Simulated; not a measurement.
The calculation used an electronic-structure code, DFT PBE, scalar-relativistic, plane waves, PAW. Settings: cutoff 420 eV, Γ-centred meshes spaced at most about 0.3 Å⁻¹, and about 0.25 Å⁻¹ or finer for metals (2π included), Gaussian smearing. No spin polarisation.

Each guess is relaxed in cell and atoms at zero pressure, on a coarse mesh first where it starts far from rest and then on a converged one. The steps can't lower the symmetry of the start, but it can rise. Energies are static (0 K, no zero-point motion).

Two unrelaxed guesses for BeCd2Te3:

A.

```
Be Cd Te
1.0
     6.03468    0.00000    0.00000
    -3.01734    5.22618    0.00000
     0.00000    0.00000    4.89267
Be Cd Te
1 2 3
Direct
  0.00000 0.00000 0.00000
  0.66667 0.33333 0.00000
  0.33333 0.66667 0.00000
  0.00000 0.50000 0.50000
  0.50000 0.00000 0.50000
  0.50000 0.50000 0.50000
```

B.

```
Be Cd Te
1.0
     6.62133    0.00000    0.00000
    -3.31067    5.73424    0.00000
     0.00000    0.00000    4.54265
Be Cd Te
1 2 3
Direct
  0.00000 0.00000 0.00000
  0.33333 0.66667 0.50000
  0.66667 0.33333 0.50000
  0.50000 0.00000 0.50000
  0.00000 0.50000 0.50000
  0.50000 0.50000 0.50000
```

Question: Do they relax into the same structure? If not, which is lower?

Answer: No. B ends lower, by 31 meV/atom. A: P6/mmm at 25.7 Å³/atom → P6/mmm at 33.2 Å³/atom; B: P6/mmm at 28.7 Å³/atom → P6/mmm at 44.2 Å³/atom. Counting Te atoms around Be and Cd (those within 1.25 times the shortest such distance or 1.15 times the sum of covalent radii, 1.27 where that leaves under three; the shortest distance is added where it exceeds 1.18 times the sum of covalent radii), the end of A has Be 12 from 4.2 Å, Cd 6 and the end of B has Be 12 from 5.3 Å, Cd 3. The end of B holds Te–Te chains (shortest 3.00 Å); in the end of A the shortest Te–Te distance is 3.62 Å. End of A. Conventional cell: a = 7.232 Å, c = 4.393 Å. Around Be lie 6 Cd at 4.18 Å, 12 Te at 4.23 Å and 2 Be at 4.39 Å (long against the sum of covalent radii); around Cd lie 6 Te at 3.03 Å, 3 Be at 4.18 Å and 5 Cd at 4.18–4.39 Å; Te has 4 Cd at 3.03 Å, 4 Te at 3.62 Å and 4 Be at 4.23 Å. End of B. Conventional cell: a = 10.103 Å, c = 2.998 Å. Around Be lie 2 Be at 3.00 Å (long against the sum of covalent radii); around Cd lie 3 Te at 2.92 Å and 2 Cd at 3.00 Å; Te is surrounded by 2 Cd at 2.92 Å and 2 Te at 3.00 Å.

Ends held by symmetry can be saddle points. Neither end is the lowest form computed: that has Be and Cd ordered on wurtzite sites, space group Cmc2_1 (No. 36) and lies 1.00 eV/atom below the better end. Even the lowest of the cells shown lies +0.59 eV/atom against the elements. Spin–orbit coupling, which can matter for Te, is left out. Be atoms have no neighbour within bonding distance in P6/mmm at 44.2 Å³/atom, P6/mmm at 33.2 Å³/atom, so such a cell has in effect fallen apart. Some candidate types were left out of the draw beforehand, so a known form may be missing.
